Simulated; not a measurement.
# Sb and Se on the sites of bcc: ordering energies of Sb₃Se

Computed with an electronic-structure code, DFT PBE, scalar-relativistic, plane waves, PAW. Settings: cutoff 420 eV, Γ-centred meshes spaced at most about 0.3 Å⁻¹, and about 0.25 Å⁻¹ or finer for metals (2π included), Gaussian smearing. No spin polarisation.

All energies are static (0 K, no zero-point motion). Each row is a relaxed arrangement of Sb and Se on shared sites of the bcc type. The column n gives the unlike atoms among the 8 nearest shared sites, averaged over those sites; energies count from the lowest row.

```tsv
row	space group	source	atoms	n (of 8)	V (Å³/atom)	gap on mesh (eV)	ΔE (meV/atom)
1	Cmmm (No. 65)	invented	4	2.00	26.10	0	36.8
2	Fm-3m (No. 225)	invented	4	4.00	25.53	0	?
3	P4/mmm (No. 123)	invented	4	4.00	25.60	0	0.0
```

The cell of row 2:

```cif
data_structure
_symmetry_space_group_name_H-M 'Fm-3m'
_symmetry_Int_Tables_number 225
_cell_length_a 7.4198
_cell_length_b 7.4198
_cell_length_c 7.4198
_cell_angle_alpha 90.000
_cell_angle_beta 90.000
_cell_angle_gamma 90.000
_cell_volume 408.49
loop_
_atom_site_label
_atom_site_type_symbol
_atom_site_symmetry_multiplicity
_atom_site_Wyckoff_symbol
_atom_site_fract_x
_atom_site_fract_y
_atom_site_fract_z
_atom_site_occupancy
Sb1 Sb 8 c 0.25000 0.25000 0.75000 1
Sb2 Sb 4 b 0.50000 0.00000 0.00000 1
Se1 Se 4 a 0.00000 0.00000 0.00000 1
```

Question: Estimate the missing energy, and say where the row ranks.

Answer: 0.8 meV/atom, level, within the noise, with row 3 and below row 1. The energy falls with n on the whole, though n alone doesn't fix it. Row 2: Sb on a site of symmetry -43m has 4 Se at 3.21 Å, 4 Sb at 3.21 Å and 6 Sb at 3.71 Å; Sb on a site of symmetry m-3m has 8 Sb at 3.21 Å and 6 Se at 3.71 Å; Se has 8 Sb at 3.21 Å and 6 Sb at 3.71 Å.

The k mesh leaves some 4 meV/atom of noise in the energy of each metallic cell. Spin–orbit coupling, which can matter for Sb, is left out. In Cmmm, Fm-3m, P4/mmm an odd number of electrons in the primitive cell allows no gap without spin; a larger cell or a magnetic state could open one. The one arrangement computed on the hcp type lies 68 meV/atom higher than the lowest row. The one arrangement computed on the fcc type lies 161 meV/atom higher than the lowest row. The lowest form computed is outside the table: Im-3m, 184 meV/atom below the lowest row. Only small cells were tried; in real samples the shared sites are often disordered. Some candidate types were left out of the draw beforehand, so a known form may be missing.

The clear separation is between the Cmmm arrangement and the two with n = 4.00. At this composition, n = 4.00 means that selenium has only antimony on its nearest shared sites, whereas in Cmmm half of those sites hold selenium. Replacing Se–Se and Sb–Sb contacts with Sb–Se ones favours polar bonding between antimony and the more electronegative selenium, which probably accounts for most of the energy gain and fits the smaller volumes. Fm-3m and P4/mmm differ only beyond the first shell, and that difference leaves no resolvable preference.

Even the best of these orderings suits the elements poorly. Both normally form a few short, directional p bonds, while the Sb–Se contacts of 3.21 Å in Fm-3m are well beyond a usual single bond and suggest weak, delocalised bonding. The much lower Im-3m form shows that chemical order on bcc sites does not make this packing competitive. Whether any Sb₃Se form would survive against separation into antimony and Sb₂Se₃ remains untested.
